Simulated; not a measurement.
Computed with DFT PBE, scalar-relativistic, plane waves, PAW. Settings: cutoff 420 eV, Γ-centred meshes spaced at most about 0.3 Å⁻¹, and about 0.25 Å⁻¹ or finer for metals (2π included), Gaussian smearing. No spin polarisation.

All energies are static (0 K, no zero-point motion).

Two forms of La₂Zr₃O were relaxed alike.

A.

```
La Zr O
1.0
     4.51602    0.00000    0.00000
    -2.25801    3.91099    0.00000
     0.00000    0.00000    8.34224
La Zr O
2 3 1
Direct
  0.66667 0.33333 0.24448
  0.66667 0.33333 0.75552
  0.00000 0.00000 0.50000
  0.33333 0.66667 0.00000
  0.33333 0.66667 0.50000
  0.00000 0.00000 0.00000
```

B.

```
La Zr O
1.0
     5.44145    0.00000    0.00000
    -2.72072    4.71243    0.00000
     0.00000    0.00000    6.25689
La Zr O
2 3 1
Direct
  0.33333 0.66667 0.50000
  0.66667 0.33333 0.50000
  0.50000 0.00000 0.00000
  0.00000 0.50000 0.00000
  0.50000 0.50000 0.00000
  0.00000 0.00000 0.00000
```

Question: Which form is favoured at zero pressure, and by what margin per atom?

Answer: A is lower, by 289 meV/atom. A has space group P-6m2 (No. 187), 24.6 Å³/atom and no gap on its mesh; B has space group P6/mmm (No. 191), 26.7 Å³/atom and no gap. Counting La or Zr atoms around O (for each partner element, those within 1.25 times its shortest distance or 1.15 times the sum of covalent radii, where it is the nearest in units of that sum or under 1.3), A has O 9 and B has O 6. The denser one is the lower, and pressure would at first widen the difference. Even the lower one lies +0.14 eV/atom against the reference forms of the elements (uncorrected), a margin that errors in the energy of the gaseous reference can exceed. In A, La is surrounded by 9 Zr at 3.31–3.37 Å, 3 O at 3.31 Å, 2 La at 4.08–4.26 Å and 6 La at 4.52 Å; around Zr on its first site lie 3 Zr at 2.61 Å and 6 La at 3.37 Å; around O lie 3 Zr at 2.61 Å and 6 La at 3.31 Å; 2 more sites not described. In B, La has 3 La at 3.14 Å and 6 Zr at 3.50 Å; around Zr lie 4 Zr at 2.72 Å, 2 O at 2.72 Å and 4 La at 3.50 Å; O has 6 Zr at 2.72 Å. Both come from invented guesses. The lowest form computed isn't among them: it has space group R-3m (No. 166), 22.5 Å³/atom and lies 214 meV/atom below the best shown.

Cells relaxed within their symmetry can be saddle points. Some types were kept out of the candidates beforehand, so the set may lack a known form.
